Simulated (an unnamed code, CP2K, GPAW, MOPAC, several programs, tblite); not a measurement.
# What cheap methods get right for MoSe2, part 2 of 2

Aim: run MoSe2 through methods of unlike cost and see what each gets, and at what price.

Several programs; a static lattice, no spin polarisation. Earlier steps stand in the parts before.

### 6 PBE/SZV (small basis, CP2K 2026.2)

run.inp reads:

```
&GLOBAL
 PROJECT run
 RUN_TYPE ENERGY_FORCE
 PRINT_LEVEL LOW
&END GLOBAL
&FORCE_EVAL
 METHOD QS
 STRESS_TENSOR ANALYTICAL
 &DFT
  BASIS_SET_FILE_NAME BASIS_MOLOPT
  POTENTIAL_FILE_NAME GTH_POTENTIALS
  &QS
   EXTRAPOLATION USE_GUESS
  &END QS
  &MGRID
   CUTOFF 350
   REL_CUTOFF 50
  &END MGRID
  &XC
   &XC_FUNCTIONAL PBE
   &END XC_FUNCTIONAL
  &END XC
  &KPOINTS
   SCHEME MONKHORST-PACK 5 5 3
   SYMMETRY F
   FULL_GRID F
  &END KPOINTS
  &SCF
   ADDED_MOS 12
   EPS_SCF 1e-6
   MAX_SCF 80
   &DIAGONALIZATION
   &END DIAGONALIZATION
   &MIXING
    METHOD BROYDEN_MIXING
    ALPHA 0.3
   &END MIXING
   &SMEAR
    METHOD FERMI_DIRAC
    ELECTRONIC_TEMPERATURE [K] 232
   &END SMEAR
   &PRINT
    &ITERATION_INFO
    &END ITERATION_INFO
   &END PRINT
  &END SCF
  &PRINT
   &BAND_STRUCTURE
    FILE_NAME bands.bs
    ADDED_MOS 6
    &KPOINT_SET
     UNITS B_VECTOR
     SPECIAL_POINT 0.00000000 0.00000000 0.00000000
     NPOINTS 0
    &END KPOINT_SET
    &KPOINT_SET
     UNITS B_VECTOR
     SPECIAL_POINT 0.50000000 0.00000000 0.00000000
     NPOINTS 0
    &END KPOINT_SET
    &KPOINT_SET
     UNITS B_VECTOR
     SPECIAL_POINT 0.33333333 0.33333333 0.00000000
     NPOINTS 0
    &END KPOINT_SET
    &KPOINT_SET
     UNITS B_VECTOR
     SPECIAL_POINT 0.00000000 0.00000000 0.50000000
     NPOINTS 0
    &END KPOINT_SET
    &KPOINT_SET
     UNITS B_VECTOR
     SPECIAL_POINT 0.50000000 0.00000000 0.50000000
     NPOINTS 0
    &END KPOINT_SET
    &KPOINT_SET
     UNITS B_VECTOR
     SPECIAL_POINT 0.33333333 0.33333333 0.50000000
     NPOINTS 0
    &END KPOINT_SET
    &KPOINT_SET
     UNITS B_VECTOR
     SPECIAL_POINT 0.18229200 0.18489600 0.00000000
     NPOINTS 0
    &END KPOINT_SET
    &KPOINT_SET
     UNITS B_VECTOR
     SPECIAL_POINT 0.25000000 0.00000000 0.00000000
     NPOINTS 0
    &END KPOINT_SET
    &KPOINT_SET
     UNITS B_VECTOR
     SPECIAL_POINT 0.00000000 0.25000000 0.00000000
     NPOINTS 0
    &END KPOINT_SET
    &KPOINT_SET
     UNITS B_VECTOR
     SPECIAL_POINT 0.00000000 0.00000000 0.25000000
     NPOINTS 0
    &END KPOINT_SET
    &KPOINT_SET
     UNITS B_VECTOR
     SPECIAL_POINT 0.25000000 0.25000000 0.00000000
     NPOINTS 0
    &END KPOINT_SET
    &KPOINT_SET
     UNITS B_VECTOR
     SPECIAL_POINT 0.25000000 0.00000000 0.25000000
     NPOINTS 0
    &END KPOINT_SET
    &KPOINT_SET
     UNITS B_VECTOR
     SPECIAL_POINT 0.00000000 0.25000000 0.25000000
     NPOINTS 0
    &END KPOINT_SET
    &KPOINT_SET
     UNITS B_VECTOR
     SPECIAL_POINT 0.25000000 0.25000000 0.25000000
     NPOINTS 0
    &END KPOINT_SET
   &END BAND_STRUCTURE
  &END PRINT
 &END DFT
 &SUBSYS
  &CELL
   A 3.30539677 0.00000000 0.00000000
   B -1.65269839 2.86255757 0.00000000
   C 0.00000000 -0.00000000 13.08783085
  &END CELL
  &COORD
   SCALED
   Mo 0.33333333 0.66666667 0.25000000
   Mo 0.66666667 0.33333333 0.75000000
   Se 0.66666667 0.33333333 0.37663142
   Se 0.66666667 0.33333333 0.12336858
   Se 0.33333333 0.66666667 0.87663142
   Se 0.33333333 0.66666667 0.62336858
  &END COORD
  &KIND Mo
   BASIS_SET SZV-MOLOPT-SR-GTH
   POTENTIAL GTH-PBE
  &END KIND
  &KIND Se
   BASIS_SET SZV-MOLOPT-SR-GTH
   POTENTIAL GTH-PBE
  &END KIND
 &END SUBSYS
 &PRINT
  &STRESS_TENSOR
  &END STRESS_TENSOR
  &FORCES
  &END FORCES
 &END PRINT
&END FORCE_EVAL
```

Command:

```sh
$ cp2k.psmp -i run.inp
```

What it wrote (excerpt; [...] marks lines left out):

```text
CP2K| version string:                                       CP2K version 2026.2
[...]
                             - Atoms:                                          6
[...]
                             - Spherical basis functions:                     36
[...]
 Number of electrons:                                                         52
[...]
     1 NoMix/Diag. 0.30E+00     0.88222635      -174.4413201248 -1.74E+02
[...]
    12 Broy./Diag. 0.30E+00     0.00000019      -174.0151540034  6.13E-06
  *** SCF run converged in    12 steps ***
[...]
  Overlap energy of the core charge distribution:               0.00000000017006
  Self energy of the core charge distribution:               -336.81577874177958
  Core Hamiltonian energy:                                     78.99947000363110
  Hartree energy:                                             108.41530842079958
  Exchange-correlation energy:                                -24.61415368617640
  Electronic entropic energy:                                  -0.00000000000024
  Fermi energy:                                                 0.33998229776620
  Total energy:                                              -174.01515400335541
  Total energy (extrapolated to T->0):                       -174.01515400335529
[...]
 ENERGY| Total FORCE_EVAL ( QS ) energy [hartree]           -174.015145873074715
 FORCES| Atomic forces [hartree/bohr]
 FORCES|   Atom     x               y               z               |f|
 FORCES|      1  1.34451364E-08  2.51834673E-08 -4.44423534E-09   2.88916934E-08
 FORCES|      2 -1.34453097E-08 -2.12499691E-08  4.44353238E-09   2.55359065E-08
 FORCES|      3 -5.68493666E-09  3.13618005E-09  2.90535468E-02   2.90535468E-02
 FORCES|      4 -5.68492879E-09 -1.70961382E-08 -2.90535466E-02   2.90535466E-02
 FORCES|      5  5.68492425E-09  1.51295572E-08  2.90535310E-02   2.90535310E-02
 FORCES|      6  5.68492986E-09 -5.10296678E-09 -2.90535311E-02   2.90535311E-02
 FORCES| Sum    -1.84629606E-13  1.30441663E-13 -3.07948111E-13
 FORCES| Total atomic force                                       3.82014605E-13
[...]
```

Gap 0.70 eV; pressure 14.9 GPa.

Further single points at scaled volumes (the reference cell, shape and fractional coordinates held; logs not shown):

| volume (Å³/atom) | energy (meV/atom, from the lowest) |
| --- | --- |
| 18.16 | 521.5 |
| 19.40 | 262.5 |
| 20.64 | 106.1 |
| 21.88 | 25.1 |
| 23.12 | 0.0 |

The lowest point lies at the end of the range, so no fit is made.

### 7 PBE (plane waves, the unnamed code)

input.yaml reads:

```yaml
crystal:
  lattice:
    - [3.3053967699, 0.0, 0.0]
    - [-1.6526983849, 2.8625575723, 0.0]
    - [0.0, 0.0, 13.0878308476]
  atoms:
    - { symbol: Mo, position: [0.3333333333, 0.6666666667, 0.25] }
    - { symbol: Mo, position: [0.6666666667, 0.3333333333, 0.75] }
    - { symbol: Se, position: [0.6666666667, 0.3333333333, 0.3766314228] }
    - { symbol: Se, position: [0.6666666667, 0.3333333333, 0.1233685772] }
    - { symbol: Se, position: [0.3333333333, 0.6666666667, 0.8766314228] }
    - { symbol: Se, position: [0.3333333333, 0.6666666667, 0.6233685772] }
kpoints:
  mp_grid: { grid: [12, 12, 2] }
  band_path:
    path:
      - [0.0, 0.0, 0.0]
      - [0.5, 0.0, 0.0]
      - [0.3333333333, 0.3333333333, 0.0]
      - [0.0, 0.0, 0.5]
      - [0.5, 0.0, 0.5]
      - [0.3333333333, 0.3333333333, 0.5]
      - [0.182292, 0.184896, 0.0]
    npoints: 1
hamiltonian:
  xc: pbe
scf:
  occupations: { method: fixed }
  n_extra_bands: 5
output:
  forces: true
  stress: true
  eigenvalues: true
```

Command:

```sh
$ dft run input.yaml --threads 2 --pin off --max-ram 3686MiB --backend cpu --events-out ev --progress --plain --runs-dir out
```

What it wrote (excerpt; [...] marks lines left out):

```text
Warning: RAYON_NUM_THREADS=2 ignored (pool sized by the plan → 2); use --threads N
scf.n_extra_bands = 5 over 46 filled bands (N_el = 92.0): the run solves 51 bands
[...]
Pseudopotentials: kind: paw
Pseudopotential: Mo, paw, valence charge 14, recommended cutoff 420 eV (normal), Mo.paw
Pseudopotential: Se, paw, valence charge 16, recommended cutoff 420 eV (normal), Se.paw
Functional definition: PBE
[...]
Crystal: 6 atoms, lattice volume = 123.836 Å³
Basis set: ecut = 420 eV, 2491 PW (Γ), exchange–correlation on 48×48×180 points (8 copies of the dense FFT grid, shifted against one another)
Bands: 51, of which v1, the nominal top of the filled ones, is band 46 counted from 1 (45 counted from 0)
Symmetry: 24 space group operations
Space group: P63/mmc (ITA 194), of the structure as read, at distance tolerance 5.0e-5 Å
k-points: 38 of 288
[...]
SCF iter   1: F=—  HF=-31792.376744 eV  |F-HF|=—  |Δ(HF+E_count)|=         —  Δρ=4.80e-3  dr2=9.14e-3  ethr=1.77e-3  ⟨swp⟩=4.9  Hψ=6057  notcnv=0  defer=83
[...]
SCF iter   7: F=-31792.389794 eV  HF=-31792.389794 eV  |F-HF|=1.54e-8  |Δ(HF+E_count)|=   2.04e-7  Δρ=4.48e-6  dr2=5.84e-8  ethr=1.09e-10  ⟨swp⟩=9.4  Hψ=7770  notcnv=0
[...]
NSCF: frozen V_eff on 7 k-points
SCF converged after 7 iterations
Free energy (F): -31792.389794 eV
[...]
E sigma→0 (E₀):  -31792.389794 eV
Fermi energy:    12.027046 eV
[...]
--- Forces (eV/Å), atoms counted from 1 ---
  atom   1  Mo    -0.00000000     0.00000000     0.00000000
  atom   2  Mo     0.00000000     0.00000000     0.00000000
  atom   3  Se     0.00000000    -0.00000000     0.19433787
  atom   4  Se     0.00000000    -0.00000000    -0.19433787
  atom   5  Se    -0.00000000     0.00000000     0.19433787
  atom   6  Se    -0.00000000     0.00000000    -0.19433787
[...]
--- Stress (GPa, compression-positive) ---
        2.079570       0.000000       0.000000
       -0.000000       2.079570       0.000000
        0.000000       0.000000       3.639640
  P = ⅓ Tr σ = 2.5996 GPa (25.996 kbar)
--- Band table (eV; the first three rows and the last of 38) ---
[...]
```

Wall time 13 s (2 threads of Arm Neoverse N1, shared host); peak memory 0.49 GiB.

Gap 0.89 eV; pressure 2.6 GPa.

### 8 r2SCAN (plane waves, the unnamed code)

Changes to input.yaml since step 7:

```diff
@@ -25,3 +25,3 @@
 hamiltonian:
-  xc: pbe
+  xc: r2scan
 scf:
```

Command:

```sh
$ dft run input.yaml --threads 2 --pin off --max-ram 3686MiB --backend cpu --events-out ev --progress --plain --runs-dir out
```

What it wrote:

```text
Warning: RAYON_NUM_THREADS=2 ignored (pool sized by the plan → 2); use --threads N
scf.n_extra_bands = 5 over 46 filled bands (N_el = 92.0): the run solves 51 bands
Engine: dft, aarch64-unknown-linux-gnu
[... 1 set-up line as earlier in the session ...]
Pseudopotential: Mo, paw, valence charge 14, recommended cutoff 500 eV (meta_gga), Mo.paw
Pseudopotential: Se, paw, valence charge 16, recommended cutoff 500 eV (meta_gga), Se.paw
Functional definition: r2SCAN
  parameter k0 = 0.174
  parameter k1 = 0.065
  parameter a1 = 4.9479
  exchange = r2scan_x(k0 = k0, k1 = k1, a1 = a1)
  correlation = r2scan_c
Crystal: 6 atoms, lattice volume = 123.836 Å³
Basis set: ecut = 500 eV, 3119 PW (Γ), exchange–correlation on 100×100×384 points (64 copies of the dense FFT grid, shifted against one another)
Bands: 51, of which v1, the nominal top of the filled ones, is band 46 counted from 1 (45 counted from 0)
[... 2 set-up lines as earlier in the session ...]
k-points: 38 of 288
Non-local potential: Mo, projectors of the file, l = 0: 3, l = 1: 2, l = 2: 2, l = 3: 1
Non-local potential: Se, projectors of the file, l = 0: 2, l = 1: 2, l = 2: 3, l = 3: 1
PAW form: soft (Blöchl's): semilocal exchange-correlation on the pseudo side does not see the compensation charge
PAW frozen core: Mo, regenerated for the run's functional (the file was generated under x = pbe(κ = 0.804, μ = 0.2195149727645171), c = pbe(β = 0.06672455060314922))
PAW frozen core: Se, regenerated for the run's functional (the file was generated under x = pbe(κ = 0.804, μ = 0.2195149727645171), c = pbe(β = 0.06672455060314922))
PAW one-centre angular grid: Mo, 590 points (default); XC on 160 Gauss nodes
PAW one-centre angular grid: Se, 590 points (default); XC on 160 Gauss nodes
Initial density: superposition of atomic densities (neutral atoms: chi_scale 0, normalization atom), corrected by the library's trained network
Initial wavefunctions: pseudopotential atomic-orbital guess
Functional: x = r2scan, c = r2scan; τ floored in thin density (d = 2e-4 eV/Å³)
SCF iter   1: F=—  HF=-31852.141634 eV  |F-HF|=—  |Δ(HF+E_count)|=         —  Δρ=1.28e-2  dr2=4.51e-1  dr2_τ=6.83e-2  ethr=1.77e-3  ⟨swp⟩=4.9  Hψ=6096  notcnv=0  defer=84
preconditioner: auto → Resta (q_TF=auto, 2.596 Å⁻¹)  ε∞=7.7  [insulator: Δε(μ)=1.012 eV  Ē_g=7.742 eV  n_scr=40 (ndim 8)  ℏωp=20.0 eV  f_vac=0.056  ε∞_Penn≈7.7]
SCF iter   2: F=—  HF=-31852.167041 eV  |F-HF|=—  |Δ(HF+E_count)|=   2.54e-2  Δρ=5.01e-3  dr2=2.77e-2  dr2_τ=2.03e-2  ethr=4.90e-4  ⟨swp⟩=2.1  Hψ=2980  notcnv=0  defer=85
SCF iter   3: F=—  HF=-31852.170010 eV  |F-HF|=—  |Δ(HF+E_count)|=   2.97e-3  Δρ=2.86e-3  dr2=4.35e-3  dr2_τ=2.67e-4  ethr=3.01e-5  ⟨swp⟩=2.0  Hψ=2485  notcnv=0  defer=110
SCF iter   4: F=—  HF=-31852.174457 eV  |F-HF|=—  |Δ(HF+E_count)|=   4.45e-3  Δρ=2.90e-4  dr2=1.19e-4  dr2_τ=1.57e-5  ethr=4.73e-6  ⟨swp⟩=2.7  Hψ=2945  notcnv=0  defer=112
SCF iter   5: F=—  HF=-31852.174350 eV  |F-HF|=—  |Δ(HF+E_count)|=   1.07e-4  Δρ=1.63e-4  dr2=2.96e-5  dr2_τ=1.67e-6  ethr=1.30e-7  ⟨swp⟩=2.0  Hψ=3576  notcnv=0  defer=99
SCF iter   6: F=—  HF=-31852.174347 eV  |F-HF|=—  |Δ(HF+E_count)|=   3.04e-6  Δρ=4.71e-5  dr2=5.96e-6  dr2_τ=3.70e-7  ethr=3.22e-8  ⟨swp⟩=2.0  Hψ=3585  notcnv=0  defer=35
SCF iter   7: F=—  HF=-31852.174349 eV  |F-HF|=—  |Δ(HF+E_count)|=   1.57e-6  Δρ=1.24e-5  dr2=4.27e-7  dr2_τ=6.83e-9  ethr=6.48e-9  ⟨swp⟩=2.0  Hψ=2526  notcnv=0  defer=37
SCF iter   8: F=-31852.174349 eV  HF=-31852.174349 eV  |F-HF|=2.95e-9  |Δ(HF+E_count)|=   6.26e-8  Δρ=1.99e-6  dr2=6.78e-9  dr2_τ=2.75e-10  ethr=1.09e-10  ⟨swp⟩=9.4  Hψ=7817  notcnv=0
SCF 1 converged in 8 iterations: F = -31852.174349 eV  dr2 = 6.78e-9
NSCF: frozen V_eff on 7 k-points
SCF converged after 8 iterations
Free energy (F): -31852.174349 eV
Harris-Foulkes:  -31852.174349 eV  (|F-HF|=2.95e-9)
Internal energy: -31852.174349 eV  (E = F + TS)
E sigma→0 (E₀):  -31852.174349 eV
Fermi energy:    11.874807 eV
--- Per-component energies (eV) ---
  E_band       = -1744.051682
  E_kinetic    = 1358.002143
  E_local      = -12134.095321  (includes V_loc(G=0)·N_el)
  E_nonlocal   = -2094.988509
  E_hartree    = 5736.238167
  E_xc         = -751.994934
  E_vxc        = -937.553398  (∫ρ·V_xc dr)
  E_paw        = -14135.027108  (= ΣΔE_a)
  E_vpaw       = 537.630942  (= ΣTr[D̂ρ^β])
  E_aug_tail   = -0.000821  (compensation charges beyond the density's cutoff)
  E_vtau       = 54.472769  (kinetic-family band-sum trace: ∫τ·v_τ [+ j·A + Jᵃ·Aᵃ] dr)
  E_ewald      = -9822.806476
  E_core_change = -7.501488  (= ΣΔE_core)
  E_smearing   = -0.000000  (= −TS)
  E_closure    = 0.000000  (closes the sum)
  Σ components = -31852.174349   (vs F -31852.174349, Δ=0.00e0)
--- Forces (eV/Å), atoms counted from 1 ---
  atom   1  Mo    -0.00000000    -0.00000000     0.00000000
  atom   2  Mo     0.00000000     0.00000000     0.00000000
  atom   3  Se     0.00000000    -0.00000000    -0.04283729
  atom   4  Se    -0.00000000    -0.00000000     0.04283729
  atom   5  Se     0.00000000     0.00000000    -0.04283729
  atom   6  Se     0.00000000     0.00000000     0.04283729
  max |Σ_I F_I| component: 1.39e-17 eV/Å
--- Stress (GPa, compression-positive) ---
        1.259996       0.000000       0.000000
        0.000000       1.259996       0.000000
        0.000000       0.000000       1.144506
  P = ⅓ Tr σ = 1.2215 GPa (12.215 kbar)
--- Band table (eV; the first three rows and the last of 38) ---
[... 4 lines left out ...]
```

Wall time 32 s (2 threads of Arm Neoverse N1, shared host); peak memory 0.75 GiB.

Gap 1.00 eV; pressure 1.2 GPa.

### 9 GLLB-SC (GPAW): no result

run.py reads:

```python
import json
from ase import Atoms
from gpaw import GPAW, PW, FermiDirac

atoms = Atoms(['Mo', 'Mo', 'Se', 'Se', 'Se', 'Se'],
              cell=[[3.30539677, 0.0, 0.0], [-1.65269838, 2.86255757, 0.0], [0.0, 0.0, 13.08783085]],
              scaled_positions=[[0.333333333, 0.666666667, 0.25], [0.666666667, 0.333333333, 0.75], [0.666666667, 0.333333333, 0.376631423], [0.666666667, 0.333333333, 0.123368577], [0.333333333, 0.666666667, 0.876631423], [0.333333333, 0.666666667, 0.623368577]],
              pbc=True)
calc = GPAW(mode=PW(400), xc='GLLBSC', kpts={'size': (6, 6, 2), 'gamma': True},
            occupations=FermiDirac(0.02), maxiter=100, legacy_gpaw=True, txt='gpaw.txt')
atoms.calc = calc
res = {'energy': atoms.get_potential_energy(force_consistent=True)}
res['electrons'] = calc.get_number_of_electrons()
res['k'] = calc.get_ibz_k_points().tolist()
res['levels'] = [calc.get_eigenvalues(kpt=i).tolist() for i in range(len(res['k']))]
points = [[0.0, 0.0, 0.0], [0.5, 0.0, 0.0], [0.333333, 0.333333, 0.0], [0.0, 0.0, 0.5], [0.5, 0.0, 0.5], [0.333333, 0.333333, 0.5], [0.182292, 0.184896, 0.0]]
bands = calc.fixed_density(kpts=points, symmetry='off', nbands=round(res['electrons']) // 2 + 6, convergence={'bands': -2}, txt='bands.txt')
res['points'] = [bands.get_eigenvalues(kpt=i).tolist() for i in range(len(points))]
homo, lumo = bands.get_homo_lumo()
potential = calc.hamiltonian.xc.response.calculate_discontinuity_potential(homo, lumo)
res['discontinuity'] = bands.hamiltonian.xc.response.calculate_discontinuity(potential)
json.dump(res, open('results.json', 'w'))
print('free energy (eV):', round(res['energy'], 5))
```

Command:

```sh
$ python run.py
```

What it wrote:

```text
[... start of the log left out ...]
XC:             -40.505711
Entropy (-ST):   -0.000000
Local:           -0.193126
SIC:             +0.000000
--------------------------
Free energy:    -44.192724
Extrapolated:   -44.192724

GLLBSC response reference energy: 7.02391 eV (from HOMO)

Showing only first 2 kpts
 Kpt  Band  Eigenvalues  Occupancy
  0    24      6.17987    2.00000
  0    25      7.02375    2.00000
  0    26      9.60701    0.00000
  0    27      9.60702    0.00000

  1    24      6.84122    2.00000
  1    25      6.84166    2.00000
  1    26      9.62235    0.00000
  1    27      9.62236    0.00000

Fermi level: 7.63362

Gap: 1.037 eV
Transition (v -> c):
  (s=0, k=0, n=25, [0.00, 0.00, 0.00]) -> (s=0, k=2, n=26, [0.17, -0.33, 0.00])
Direct/indirect transitions are different
Direct gap: 1.379 eV
Transition at: (s=0, k=14, n=25, [0.33, 0.33, 0.00])

gpaw.KohnShamConvergenceError: Did not converge!  See text output for help.
```

The run did not converge.

### 10 The ladder

Run the same way but not shown above: coarse PBE.

Gap and time are those of the single point on the reference cell; the volume comes from each method's relaxation, or else from its energy curve; the modulus is at fixed shape. Times are rough (shared host).

| method | kind | gap (eV) | volume (Å³/atom) | B₀ (GPa) | atoms computed | CPU time |
| --- | --- | --- | --- | --- | --- | --- |
| PM7 | semi-empirical | – | – | – | 54 | – |
| GFN1-xTB (tblite) | tight binding | 1.33 | 21.96 | 71 | 54 | – |
| GFN2-xTB (tblite) | tight binding | 1.22 | 21.01 | 72 | 54 | – |
| PBE/DZVP | small basis | 0.90 | 21.25 | 117 | 6 | – |
| PBE/SZV | small basis | 0.70 | – | – | 6 | – |
| coarse PBE | low cutoff and mesh | 0.90 | 21.12 | 123 | 6 | 6.6 s |
| PBE | plane waves | 0.89 | – | – | 6 | 26 s |
| r2SCAN | plane waves | 1.00 | – | – | 6 | 64 s |

### 11 Outcome

What follows sums up all 2 parts.

```
                                      quantity                                                                   value
                                        r2SCAN                                                             gap 1.00 eV
gap: nearest and farthest of the other methods  PBE/DZVP, coarse PBE (about 0.11 eV off); GFN1-xTB (tblite) (+0.33 eV)
```

In words: For the gap (full PBE left aside), PBE/DZVP, coarse PBE tie for nearest to r2SCAN; GFN1-xTB (tblite) is farthest. A minimal basis or a coarse cutoff and mesh shifts results by its own error, so closeness to r2SCAN can be chance. Cluster runs see only the k-points that fold onto the zone centre, so their gaps can miss the band edges. PM7 ended in an unphysical state and is left out of the comparison. No r2SCAN modulus is at hand, so moduli aren't ranked. r2SCAN is a yardstick, not the truth: it usually gives gaps below the measured ones.
